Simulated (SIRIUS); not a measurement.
Crystal: CuO.

```
CELL_PARAMETERS angstrom
2.83633 0.00000 0.00000
-1.41816 2.45633 0.00000
0.00000 0.00000 2.76811
ATOMIC_POSITIONS crystal
Cu 0.00000 0.00000 0.00000
O 0.66667 0.33333 0.50000
```

Measurements of this composition are mostly on another form, of space group No. 15.

Base run:

* Program: SIRIUS 7.10.0
* Functional: AM05
* Potentials or basis: PseudoDojo 0.4.1 PBE standard (scalar relativistic)
* Cutoff: 1254 eV
* Density cutoff: 5016 eV
* k mesh: 9 × 9 × 8
* Occupations: fermi-dirac, width 0.05 eV
* Spin: no spin polarisation

Its results: band gap on the k mesh none (metal or under the smearing width); pressure -9.7 GPa.

**Question.** After a change of settings the same cell gave: band gap on the k mesh none (metal or under the smearing width); pressure 3.2 GPa. Which change was it?
A. functional from AM05 to revPBE; libxc names from ["XC_GGA_X_AM05", "XC_GGA_C_AM05"] to ["XC_GGA_X_PBE_R", "XC_GGA_C_PBE"]
B. functional from AM05 to LDA; libxc names from ["XC_GGA_X_AM05", "XC_GGA_C_AM05"] to ["XC_LDA_X", "XC_LDA_C_PW"]
C. functional from AM05 to B86bPBE; libxc names from ["XC_GGA_X_AM05", "XC_GGA_C_AM05"] to ["XC_GGA_X_B86_MGC", "XC_GGA_C_PBE"]
D. functional from AM05 to PW91; libxc names from ["XC_GGA_X_AM05", "XC_GGA_C_AM05"] to ["XC_GGA_X_PW91", "XC_GGA_C_PW91"]

**Answer.** A.

Caveats: the potentials were made for another functional, which shifts forces and pressure; an odd number of electrons without spin polarisation forces a metal; a magnetic or distorted state may lie lower; the run has no spin polarisation; semilocal functionals often make such compounds metallic where correlation or magnetic order opens a gap, which also shifts bond lengths.

Runs at the PBE level aren't shown here.

Timing: 10 timed runs behind this (inputs of 2 atoms) took 51 to 52 s of wall time each (median 51 s), on one thread of Arm Neoverse V1. Of these: B86bPBE single point, 51 s; PW91 single point, 51 s; AM05 single point, 51 s; revPBE single point, 52 s; LDA single point, 52 s. This isn't a like-for-like benchmark. The hosts were shared with other jobs.
